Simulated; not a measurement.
Two free-standing sheets computed with a PAW code: WSi2As4 (MoSi2N4-type monolayer, relaxed with r2SCAN, a = 3.604 Å); ZrS2 (2H monolayer, relaxed with r2SCAN, a = 3.578 Å). Levels count from the vacuum; they are Kohn-Sham or hybrid levels of free sheets, without interface dipoles, strain from stacking or quasiparticle shifts. All cells are spin-unpolarised, without nuclear motion, and some may be hypothetical.

| level | WSi2As4 valence top (eV) | WSi2As4 conduction bottom (eV) | ZrS2 valence top (eV) | ZrS2 conduction bottom (eV) |
| --- | --- | --- | --- | --- |
| PBE | -4.66 | -4.18 | -6.84 | -5.87 |
| r2SCAN | -4.83 | -4.28 | -7.16 | -5.89 |
| HSE06 | -4.92 | -4.19 | -7.55 | -5.75 |

Question: Work out the band offsets of the pair with HSE06.

Answer: Valence offset: -4.92 − (-7.55) = 2.63 eV, with WSi2As4 on top. Conduction offset: |-4.19 − (-5.75)| = 1.56 eV, with ZrS2 lower.

Question: Which type of alignment is that, and where do carriers collect?

Answer: Type III: the conduction bottom of ZrS2 lies 0.83 eV below the valence top of WSi2As4, so charge would flow and shift the levels. All levels in the table give this type.

Question: What is the lattice mismatch?

Answer: (3.578 − 3.604)/3.604 = -0.7 %, small enough for a commensurate stack with little strain.

Question: Do the edges of WSi2As4 straddle the water redox levels at pH 0, −4.44 and −5.67 eV?

Answer: The conduction bottom, -4.19 eV, lies 0.25 eV above H⁺/H₂, and the valence top, -4.92 eV, 0.75 eV above O₂/H₂O: no.

Where an edge lies off the special points, it is a point of the mesh or the k point where a search put PBE's edge or least direct gap, reused for the other functionals, whose own edges may lie a little apart; PBE's own value is read along its path and can be a few hundredths of an eV high.

The meshes of the hybrids are coarse, so their gaps aren't converged to the digits shown.

Run times: 10 timed runs behind this (inputs of 3 to 7 atoms) took 6.2 s to 14 min of wall time each (median 31 s), on 2 to 4 threads of AMD EPYC 7R13 (Zen 3) or Arm Neoverse V1, plus one NVIDIA H100 GPU for 3 of the runs. Among them: PBE band structure (2 runs), 6.2 to 26 s each on 2 to 4 threads; HSE06 single point (2 runs), 36 s to 14 min each on 2 to 4 threads, plus one NVIDIA H100 GPU for one of the runs. Each time covers all that its run computed. The hosts were shared, and the program was a development build.
